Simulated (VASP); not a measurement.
Runs of VASP 6.6.1 on Si5I. The cell holds a slab with vacuum, 12 atoms: a = 3.867 Å, b = 3.867 Å, c = 32.339 Å, α = 90.00°, β = 90.00°, γ = 120.00°. The cell was built by a generator and needn't be a form met in nature.

```csv
task,cell,k mesh,mesh quality,gap on the mesh (eV),largest force (eV/Å)
relaxation of the atoms,atoms relaxed,8 × 8 × 1,not flagged,0.40,0.01
work function,as given,3 × 3 × 1,coarse,(a),0.10
work function,as given,12 × 12 × 1,not flagged,0.38,0.01
work function,as given,8 × 8 × 1,not flagged,0.40,0.01
```

Alike in all rows: level PBE; potentials or basis VASP PAW PBE potentials, release 64 (Si, I); no spin polarisation; cutoff (eV) 520; smearing gaussian 0.03 eV.

**Question.** Estimate the missing entries.

**Answer.** (a) 0.53.

Caveats: some runs use coarse meshes; spin-orbit coupling is left out, which moves the levels of the heavy elements.

A k mesh can miss the band edges, and the runs leave out spin-orbit coupling on I.

Run times: 4 timed runs behind this took 51 s to 6.4 min of wall time each, on 8 MPI ranks of Intel Xeon Platinum 8488C (Sapphire Rapids). For example: PBE relaxation, 6.4 min. Launch command: `mpirun -np 8 vasp_std > vasp.out`. The hosts were shared with other jobs.
